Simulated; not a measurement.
Input deck for the program, then the block of the output on the nuclei.

The cell is an entry of the Crystallography Open Database (COD), ions relaxed with PBE at fixed cell.

```yaml
crystal:
  lattice:
    - [10.086, 0.0, 0.0]
    - [0.0, 5.939, 0.0]
    - [0.0, 0.0, 4.787]
  atoms:
    - { symbol: Li, position: [0.0, 0.0, 0.0] }
    - { symbol: Li, position: [0.0, 0.5, 0.0] }
    - { symbol: Li, position: [0.5, 0.0, 0.5] }
    - { symbol: Li, position: [0.5, 0.5, 0.5] }
    - { symbol: Fe, position: [0.2794215629, 0.75, 0.0281299177], spin: 4.0 }
    - { symbol: Fe, position: [0.7205784371, 0.25, 0.9718700823], spin: -4.0 }
    - { symbol: Fe, position: [0.2205784371, 0.25, 0.5281299177], spin: 4.0 }
    - { symbol: Fe, position: [0.7794215629, 0.75, 0.4718700823], spin: -4.0 }
    - { symbol: P, position: [0.0930732125, 0.75, 0.5835793801] }
    - { symbol: P, position: [0.9069267875, 0.25, 0.4164206199] }
    - { symbol: P, position: [0.4069267875, 0.25, 0.0835793801] }
    - { symbol: P, position: [0.5930732125, 0.75, 0.9164206199] }
    - { symbol: O, position: [0.0922171621, 0.75, 0.2629119142] }
    - { symbol: O, position: [0.9077828379, 0.25, 0.7370880858] }
    - { symbol: O, position: [0.4077828379, 0.25, 0.7629119142] }
    - { symbol: O, position: [0.5922171621, 0.75, 0.2370880858] }
    - { symbol: O, position: [0.4523371102, 0.75, 0.7843493508] }
    - { symbol: O, position: [0.5476628898, 0.25, 0.2156506492] }
    - { symbol: O, position: [0.0476628898, 0.25, 0.2843493508] }
    - { symbol: O, position: [0.9523371102, 0.75, 0.7156506492] }
    - { symbol: O, position: [0.1669189557, 0.9571120505, 0.7161338955] }
    - { symbol: O, position: [0.8330810443, 0.4571120505, 0.2838661045] }
    - { symbol: O, position: [0.3330810443, 0.0428879495, 0.2161338955] }
    - { symbol: O, position: [0.6669189557, 0.5428879495, 0.7838661045] }
    - { symbol: O, position: [0.8330810443, 0.0428879495, 0.2838661045] }
    - { symbol: O, position: [0.1669189557, 0.5428879495, 0.7161338955] }
    - { symbol: O, position: [0.6669189557, 0.9571120505, 0.7838661045] }
    - { symbol: O, position: [0.3330810443, 0.4571120505, 0.2161338955] }
magnetization:
  spin_polarized: true
kpoints:
  mp_grid: { grid: [3, 4, 5] }
scf:
  occupations: { method: fermi_dirac, width: 0.02 }
hamiltonian:
  xc: pbe
  pseudopotentials: { kind: paw }
  hubbard: [{ species: Fe, l: d, u_eff: 4.0 }]
output:
  forces: true
  stress: true
  populations: true
  efg:
    quadrupole_moments_barn: { Li: -0.0401, Fe: 0.16, O: -0.02558 }
    contact_densities: true
```

The quadrupole moment typed for Fe is that of the 14.4 keV Mössbauer state of ⁵⁷Fe; the ground state has I = 1/2 and no quadrupole moment.

```sh
dft run input.yaml --threads 4 --pin off --max-ram 10240MiB --backend cpu --events-out ev --progress --plain --runs-dir out
```

Of the output, the block on the nuclei alone is shown; the set-up, the SCF iterations, energies, forces and stress are cut. One atom of each set with nearly equal values is shown.

```
--- PAW observables at the nuclei: V_zz in 10²¹ V/m², potentials from the cell's mean, atoms counted from 1 ---
  atom   1  Li V_zz =    -0.089836   η = 0.7910   by run symmetry: allowed   C_q = +0.0871 MHz
            electrostatic potential = -170.496487 V   contact ρ = 94.422554 e/Å³   contact ρ_s (e/Å³): all electrons +0.000000, valence +0.000000
  atom   5  Fe V_zz =   +17.739418   η = 0.3000   by run symmetry: allowed   C_q = +68.6300 MHz
            electrostatic potential = -3202.590300 V   contact ρ = 100554.240098 e/Å³   contact ρ_s (e/Å³): all electrons -3.806829, valence +4.953411
  atom   9  P  V_zz =    -1.578456   η = 0.5745   by run symmetry: allowed
            electrostatic potential = -1490.698484 V   contact ρ = 16008.496386 e/Å³   contact ρ_s (e/Å³): all electrons +0.172399, valence +0.165820
  atom  13  O  V_zz =    +8.899191   η = 0.2664   by run symmetry: allowed   C_q = -5.5043 MHz
            electrostatic potential = -622.158345 V   contact ρ = 2156.369799 e/Å³   contact ρ_s (e/Å³): all electrons +0.378093, valence +0.403360
  atom  17  O  V_zz =    +8.367308   η = 0.3598   by run symmetry: allowed   C_q = -5.1754 MHz
            electrostatic potential = -622.345323 V   contact ρ = 2156.336149 e/Å³   contact ρ_s (e/Å³): all electrons +0.407336, valence +0.426681
  atom  21  O  V_zz =    +8.381836   η = 0.5023   by run symmetry: allowed   C_q = -5.1843 MHz
            electrostatic potential = -622.023836 V   contact ρ = 2156.179062 e/Å³   contact ρ_s (e/Å³): all electrons +0.780493, valence +0.842883
```

Hardware: 4 threads of Intel Xeon Platinum 8488C (Sapphire Rapids) (x86_64; 16 cores open to the job, memory cap 10.0 GiB, no GPU), a shared host with a load of 0.2 a core. Wall time 2.2 min, CPU time 8.5 min, peak memory 4.2 GiB.

At this cell the PBE+U pressure is 5 GPa, so with PBE+U the cell would grow if it were relaxed. The largest force is 0.3 eV/Å, so the atoms aren't at the calculated equilibrium and relaxing them would move these values. Runs of this kind can end above the lowest electronic state. With these PAW files V_zz is typically within 2 to 3 % of all-electron values, but misses above 10 % occur on Fe, Li. The database positions were far from equilibrium, so the relaxed structure may not be the compound's real one. The magnetic order is the one that the run reached from its start moments, not necessarily the measured one; the program found signs of a lower order.
